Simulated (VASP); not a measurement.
# Settings for CdS: deformation potentials

CdS, P6_3mc (no. 186), 4 atoms in the cell. LDA, deformation potentials by finite strains; PAW potentials Cd, S (LDA set). VASP 6.6.1.

Wanted: gap deformation potential per relative change of volume within 0.05 eV; gap deformation potential per strain xx, mean over the states that are equal without strain within 0.05 eV.

Strains: hydrostatic, xx.

The series start from Step (strain, or relative change of volume): 0.01; Cutoff ENCUT (eV): 360; Mesh of the SCF: 6x6x4; SCF threshold EDIFF (eV): 1e-8; PREC: Accurate. Each series keeps the choices made before it, and each single choice may use up half of a tolerance. Times cover all steps of a run.

## Step (strain, or relative change of volume)

| Step (strain, or relative change of volume) | Gap deformation potential per relative change of volume (eV) | Gap deformation potential per strain xx, mean over the states that are equal without strain (eV) | Time (s) |
|---|---|---|---|
| 0.04 | -2.280 | -1.714 | 992 |
| 0.02 | -2.285 | -1.379 | 942 |
| 0.01 | -2.290 | -1.300 | 881 |
| 0.005 (reference) | -2.290 | -1.300 | 806 |

## Cutoff ENCUT (eV)

| Cutoff ENCUT (eV) | Gap deformation potential per relative change of volume (eV) | Gap deformation potential per strain xx, mean over the states that are equal without strain (eV) | Time (s) |
|---|---|---|---|
| 190 | -2.980 | -2.042 | 556 |
| 230 | -2.210 | -1.170 | 571 |
| 270 | -2.330 | -1.245 | 609 |
| 360 | -2.290 | -1.300 | 881 |
| 440 (reference) | -2.290 | -1.295 | 937 |

## Mesh of the SCF

| Mesh of the SCF | Gap deformation potential per relative change of volume (eV) | Gap deformation potential per strain xx, mean over the states that are equal without strain (eV) | Time (s) |
|---|---|---|---|
| 2x2x2 | -2.450 | -1.388 | 471 |
| 3x3x2 | -2.320 | -1.313 | 452 |
| 4x4x3 | -2.295 | -1.300 | 529 |
| 6x6x4 | -2.290 | -1.300 | 881 |
| 8x8x5 (reference) | -2.285 | -1.298 | 1238 |

## Question

The rows run from the loosest to the tightest. For each series: choose the loosest value from which every tighter one stays within half of the tolerance.

## Answer

- Step (strain, or relative change of volume): 0.01
- Cutoff ENCUT (eV): 360
- Mesh of the SCF: 4x4x3

## All choices together

| Input | Gap deformation potential per relative change of volume (eV) | Gap deformation potential per strain xx, mean over the states that are equal without strain (eV) |
|---|---|---|
| default ENCUT, PREC, EDIFF and LASPH (naive) | -2.360 | -1.383 |
| chosen settings | -2.295 | -1.300 |
| reference settings throughout | -2.290 | -1.295 |

The chosen settings stay within the tolerance of the reference run, but the reference itself isn't shown to be converged in: SCF threshold EDIFF (eV).

## The input

INCAR.step1:
```
  PREC = Accurate
  ENCUT = 360
  EDIFF = 1E-8
  LREAL = F
  LASPH = T
  LWAVE = F
  LCHARG = F
  ALGO = Normal
  NELM = 100
  ISMEAR = 0
  SIGMA = 0.01
  EFERMI = MIDGAP
  GGA = CA
  IBRION = 2
  ISIF = 3
  NSW = 60
  EDIFFG = -0.001
```

INCAR.step2, as INCAR.step1 but for:
```
- IBRION = 2
- ISIF = 3
- NSW = 60
- EDIFFG = -0.001
+ ISYM = 0
+ NBANDS = 26
```

INCAR.step3, as INCAR.step2 but for:
```
- ISYM = 0
- NBANDS = 26
+ IBRION = 2
+ ISIF = 2
+ NSW = 40
+ EDIFFG = -0.001
```

INCAR.step4, as INCAR.step3 but for:
```
- IBRION = 2
- ISIF = 2
- NSW = 40
- EDIFFG = -0.001
+ ICORELEVEL = 1
+ NBANDS = 26
```

KPOINTS.step1:
```
k-points
0
Gamma
  8 8 5
```

KPOINTS.step2:
```
k-points
0
Gamma
  8 8 4
```

KPOINTS.step3:
```
Automatic mesh
0
Gamma
  4 4 3
  0 0 0
```

KPOINTS_OPT:
```
Gamma, valence top, conduction bottom
3
Reciprocal
 0.0000000000  0.0000000000  0.0000000000 1
 0.0000000000  0.0000000000  0.0000000000 1
 0.0000000000  0.0000000000  0.0000000000 1
```

POSCAR.step1:
```
CdS
1.0
    4.1500000000      0.0000000000      0.0000000000
   -2.0750000000      3.5940054257      0.0000000000
    0.0000000000      0.0000000000      6.7370000000
Cd S
2 2
Direct
    0.6666666667      0.3333333333      0.5000000000
    0.3333333333      0.6666666667      0.0000000000
    0.6666666667      0.3333333333      0.8750000000
    0.3333333333      0.6666666667      0.3750000000
```

POSCAR.step2:
```
Cd S
 1.0000000000000000
     4.0746212291463877   -0.0000000000000000   -0.0000000000000000
    -2.0373106145731938    3.5287254952350202    0.0000000000000000
    -0.0000000000000000    0.0000000000000000    6.6415144427302177
 Cd  S
   2   2
Direct
  0.6666666667000030  0.3333333332999970  0.4995135475213240
  0.3333333332999970  0.6666666667000031  0.9995135475213242
  0.6666666667000030  0.3333333332999970  0.8754864524786761
  0.3333333332999970  0.6666666667000031  0.3754864524786761
```

POSCAR.step3:
```
Cd S
 1.0000000000000000
     4.0610617700361358   -0.0000000000000000   -0.0000000000000000
    -2.0305308850180679    3.5169826591839826    0.0000000000000000
    -0.0000000000000000    0.0000000000000000    6.6194129175940484
 Cd  S
   2   2
Direct
  0.6666666667000029  0.3333333332999970  0.4995135475213240
  0.3333333332999971  0.6666666667000031  0.9995135475213242
  0.6666666667000029  0.3333333332999970  0.8754864524786762
  0.3333333332999971  0.6666666667000031  0.3754864524786761
```

POSCAR.step4:
```
Cd S
   1.00000000000000
     4.0610617700361358    0.0000000000000000    0.0000000000000000
    -2.0305308850180679    3.5169826591839826    0.0000000000000000
     0.0000000000000000    0.0000000000000000    6.6194129175940484
  Cd              S
     2     2
Direct
     0.6666666667000030    0.3333333332999970    0.4997135808881903
     0.3333333332999970    0.6666666667000030    0.9997135808881903
     0.6666666667000030    0.3333333332999970    0.8752864191118097
     0.3333333332999970    0.6666666667000030    0.3752864191118097
```

POSCAR.step5:
```
Cd S
 1.0000000000000000
     4.0882259618677717   -0.0000000000000000   -0.0000000000000000
    -2.0441129809338858    3.5405075393834191    0.0000000000000000
    -0.0000000000000000    0.0000000000000000    6.6636897625396339
 Cd  S
   2   2
Direct
  0.6666666667000030  0.3333333332999970  0.4995135475213240
  0.3333333332999970  0.6666666667000031  0.9995135475213240
  0.6666666667000030  0.3333333332999970  0.8754864524786760
  0.3333333332999970  0.6666666667000031  0.3754864524786760
```

POSCAR.step6:
```
Cd S
   1.00000000000000
     4.0882259618677717    0.0000000000000000    0.0000000000000000
    -2.0441129809338858    3.5405075393834191    0.0000000000000000
     0.0000000000000000    0.0000000000000000    6.6636897625396339
  Cd              S
     2     2
Direct
     0.6666666667000030    0.3333333332999970    0.4997002288066634
     0.3333333332999970    0.6666666667000030    0.9997002288066634
     0.6666666667000030    0.3333333332999970    0.8752997711933366
     0.3333333332999970    0.6666666667000030    0.3752997711933366
```

POSCAR.step7:
```
Cd S
 1.0000000000000000
     4.0338750168549238    0.0000000000000000    0.0000000000000000
    -2.0169375084274619    3.5287254952350202    0.0000000000000000
     0.0000000000000000    0.0000000000000000    6.6415144427302177
 Cd  S
   2   2
Direct
  0.6666666667000030  0.3333333332999970  0.4995135475213240
  0.3333333332999970  0.6666666667000031  0.9995135475213242
  0.6666666667000030  0.3333333332999970  0.8754864524786761
  0.3333333332999970  0.6666666667000031  0.3754864524786761
```

POSCAR.step8:
```
Cd S
   1.00000000000000
     4.0338750168549238    0.0000000000000000    0.0000000000000000
    -2.0169375084274619    3.5287254952350202    0.0000000000000000
     0.0000000000000000    0.0000000000000000    6.6415144427302177
  Cd              S
     2     2
Direct
     0.6668148046741440    0.3336296092482790    0.5003218534243291
     0.3331851953258559    0.6663703907517208    0.0003218534243292
     0.6649586676842504    0.3299173352684918    0.8746781465756710
     0.3350413323157497    0.6700826647315082    0.3746781465756708
```

POSCAR.step9:
```
Cd S
 1.0000000000000000
     4.1153674414378516    0.0000000000000000    0.0000000000000000
    -2.0576837207189258    3.5287254952350202    0.0000000000000000
     0.0000000000000000    0.0000000000000000    6.6415144427302177
 Cd  S
   2   2
Direct
  0.6666666667000030  0.3333333332999970  0.4995135475213240
  0.3333333332999971  0.6666666667000031  0.9995135475213242
  0.6666666667000030  0.3333333332999970  0.8754864524786761
  0.3333333332999971  0.6666666667000031  0.3754864524786761
```

POSCAR.step10:
```
Cd S
   1.00000000000000
     4.1153674414378516    0.0000000000000000    0.0000000000000000
    -2.0576837207189258    3.5287254952350202    0.0000000000000000
     0.0000000000000000    0.0000000000000000    6.6415144427302177
  Cd              S
     2     2
Direct
     0.6666670080949841    0.3333340160899594    0.4991033483201491
     0.3333329919050158    0.6666659839100404    0.9991033483201489
     0.6682144888061540    0.3364289775122993    0.8758966516798511
     0.3317855111938460    0.6635710224877008    0.3758966516798509
```

Commands (each step's output is kept before the next begins):
```
cat potpaw_LDA.64/Cd/POTCAR potpaw_LDA.64/S/POTCAR > POTCAR
cp INCAR.step1 INCAR
cp KPOINTS.step1 KPOINTS
cp POSCAR.step1 POSCAR
mpirun -np 2 vasp_std > vasp.out
cp CONTCAR POSCAR
cp INCAR.step2 INCAR
cp KPOINTS.step2 KPOINTS
cp POSCAR.step2 POSCAR
mpirun -np 2 vasp_std > vasp.out
cp INCAR.step3 INCAR
cp KPOINTS.step3 KPOINTS
cp POSCAR.step3 POSCAR
mpirun -np 2 vasp_std > vasp.out
cp INCAR.step4 INCAR
cp POSCAR.step4 POSCAR
mpirun -np 2 vasp_std > vasp.out
cp INCAR.step3 INCAR
cp POSCAR.step5 POSCAR
mpirun -np 2 vasp_std > vasp.out
cp INCAR.step4 INCAR
cp POSCAR.step6 POSCAR
mpirun -np 2 vasp_std > vasp.out
cp INCAR.step3 INCAR
cp POSCAR.step7 POSCAR
mpirun -np 2 vasp_std > vasp.out
cp INCAR.step4 INCAR
cp POSCAR.step8 POSCAR
mpirun -np 2 vasp_std > vasp.out
cp INCAR.step3 INCAR
cp POSCAR.step9 POSCAR
mpirun -np 2 vasp_std > vasp.out
cp INCAR.step4 INCAR
cp POSCAR.step10 POSCAR
mpirun -np 2 vasp_std > vasp.out
```

Limits: Runs without spin-orbit coupling miss its shifts and splittings of the bands, which are large with heavy elements; shifts of single edges take the deepest core levels as the reference, which a strain moves a little too.

The chosen input took VASP 6.6.1 529 s on 2 cores (Intel Xeon Platinum 8259CL @ 2.50GHz (Skylake/Cascade Lake)), a shared host.

## An input that fails: strain step below the numerical noise

It runs to its end, but against the unchanged starting input it is off by 2.710 eV in the gap deformation potential per relative change of volume, 1.200 eV in the gap deformation potential per strain xx, mean over the states that are equal without strain.

Step (strain; for the hydrostatic kind the relative change of volume): 0.01 becomes 2e-5.

Changes against the starting input:
```
(POSCAR.step10)
-     4.1153674414378516    0.0000000000000000    0.0000000000000000
-    -2.0576837207189258    3.5287254952350202    0.0000000000000000
+     4.0747027215709704    0.0000000000000000    0.0000000000000000
+    -2.0373513607854852    3.5287254952350202    0.0000000000000000
-     0.6666884145925338    0.3333768290850589    0.4989132571030608
-     0.3333115854074661    0.6666231709149412    0.9989132571030610
-     0.6681916566439211    0.3363833131878335    0.8760867428969390
-     0.3318083433560789    0.6636166868121667    0.3760867428969392
+     0.6666666667000030    0.3333333332999970    0.4995135475213246
+     0.3333333332999970    0.6666666667000030    0.9995135475213246
+     0.6666666667000030    0.3333333332999970    0.8754864524786754
+     0.3333333332999970    0.6666666667000030    0.3754864524786754
(POSCAR.step3)
-     4.0610617700361358   -0.0000000000000000   -0.0000000000000000
-    -2.0305308850180679    3.5169826591839826    0.0000000000000000
-    -0.0000000000000000    0.0000000000000000    6.6194129175940484
+     4.0745940650954067   -0.0000000000000000   -0.0000000000000000
+    -2.0372970325477033    3.5287019704768015    0.0000000000000000
+    -0.0000000000000000    0.0000000000000000    6.6414701661148552
-  0.3333333332999971  0.6666666667000031  0.9995135475213242
-  0.6666666667000029  0.3333333332999970  0.8754864524786762
-  0.3333333332999971  0.6666666667000031  0.3754864524786761
+  0.3333333332999970  0.6666666667000031  0.9995135475213242
+  0.6666666667000029  0.3333333332999970  0.8754864524786761
+  0.3333333332999970  0.6666666667000031  0.3754864524786760
(POSCAR.step4)
-     4.0610617700361358    0.0000000000000000    0.0000000000000000
-    -2.0305308850180679    3.5169826591839826    0.0000000000000000
-     0.0000000000000000    0.0000000000000000    6.6194129175940484
+     4.0745940650954067    0.0000000000000000    0.0000000000000000
+    -2.0372970325477033    3.5287019704768015    0.0000000000000000
+     0.0000000000000000    0.0000000000000000    6.6414701661148552
-     0.6666666667000030    0.3333333332999970    0.4995276297738587
-     0.3333333332999970    0.6666666667000030    0.9995276297738588
-     0.6666666667000030    0.3333333332999970    0.8754723702261412
-     0.3333333332999970    0.6666666667000030    0.3754723702261413
+     0.6666666667000030    0.3333333332999970    0.4995135475213246
+     0.3333333332999970    0.6666666667000030    0.9995135475213246
+     0.6666666667000030    0.3333333332999970    0.8754864524786754
+     0.3333333332999970    0.6666666667000030    0.3754864524786754
(POSCAR.step5)
-     4.0882259618677717   -0.0000000000000000   -0.0000000000000000
-    -2.0441129809338858    3.5405075393834191    0.0000000000000000
-    -0.0000000000000000    0.0000000000000000    6.6636897625396339
+     4.0746483933784630   -0.0000000000000000   -0.0000000000000000
+    -2.0373241966892315    3.5287490201500713    0.0000000000000000
+    -0.0000000000000000    0.0000000000000000    6.6415587196407584
-  0.6666666667000030  0.3333333332999970  0.4995135475213240
-  0.3333333332999970  0.6666666667000031  0.9995135475213240
-  0.6666666667000030  0.3333333332999970  0.8754864524786760
-  0.3333333332999970  0.6666666667000031  0.3754864524786760
+  0.6666666667000029  0.3333333332999970  0.4995135475213240
+  0.3333333332999970  0.6666666667000031  0.9995135475213242
+  0.6666666667000029  0.3333333332999970  0.8754864524786761
+  0.3333333332999970  0.6666666667000031  0.3754864524786761
(POSCAR.step6)
-     4.0882259618677717    0.0000000000000000    0.0000000000000000
-    -2.0441129809338858    3.5405075393834191    0.0000000000000000
-     0.0000000000000000    0.0000000000000000    6.6636897625396339
+     4.0746483933784630    0.0000000000000000    0.0000000000000000
+    -2.0373241966892315    3.5287490201500713    0.0000000000000000
+     0.0000000000000000    0.0000000000000000    6.6415587196407584
(POSCAR.step7)
-     4.0338750168549238    0.0000000000000000    0.0000000000000000
-    -2.0169375084274619    3.5287254952350202    0.0000000000000000
+     4.0745397367218050    0.0000000000000000    0.0000000000000000
+    -2.0372698683609025    3.5287254952350202    0.0000000000000000
-  0.6666666667000030  0.3333333332999970  0.4995135475213240
+  0.6666666667000029  0.3333333332999970  0.4995135475213240
-  0.6666666667000030  0.3333333332999970  0.8754864524786761
+  0.6666666667000029  0.3333333332999970  0.8754864524786761
(POSCAR.step8)
-     4.0338750168549238    0.0000000000000000    0.0000000000000000
-    -2.0169375084274619    3.5287254952350202    0.0000000000000000
+     4.0745397367218050    0.0000000000000000    0.0000000000000000
+    -2.0372698683609025    3.5287254952350202    0.0000000000000000
-     0.6667785423388198    0.3335570845776302    0.5001467563869282
-     0.3332214576611804    0.6664429154223697    0.0001467563869281
-     0.6649909132537737    0.3299818264075385    0.8748532436130718
-     0.3350090867462263    0.6700181735924615    0.3748532436130720
+     0.6666666667000030    0.3333333332999970    0.4995135475213246
+     0.3333333332999970    0.6666666667000030    0.9995135475213246
+     0.6666666667000030    0.3333333332999970    0.8754864524786754
+     0.3333333332999970    0.6666666667000030    0.3754864524786754
(POSCAR.step9)
-     4.1153674414378516    0.0000000000000000    0.0000000000000000
-    -2.0576837207189258    3.5287254952350202    0.0000000000000000
+     4.0747027215709704    0.0000000000000000    0.0000000000000000
+    -2.0373513607854852    3.5287254952350202    0.0000000000000000
-  0.6666666667000030  0.3333333332999970  0.4995135475213240
+  0.6666666667000029  0.3333333332999970  0.4995135475213240
-  0.6666666667000030  0.3333333332999970  0.8754864524786761
+  0.6666666667000029  0.3333333332999970  0.8754864524786761
```
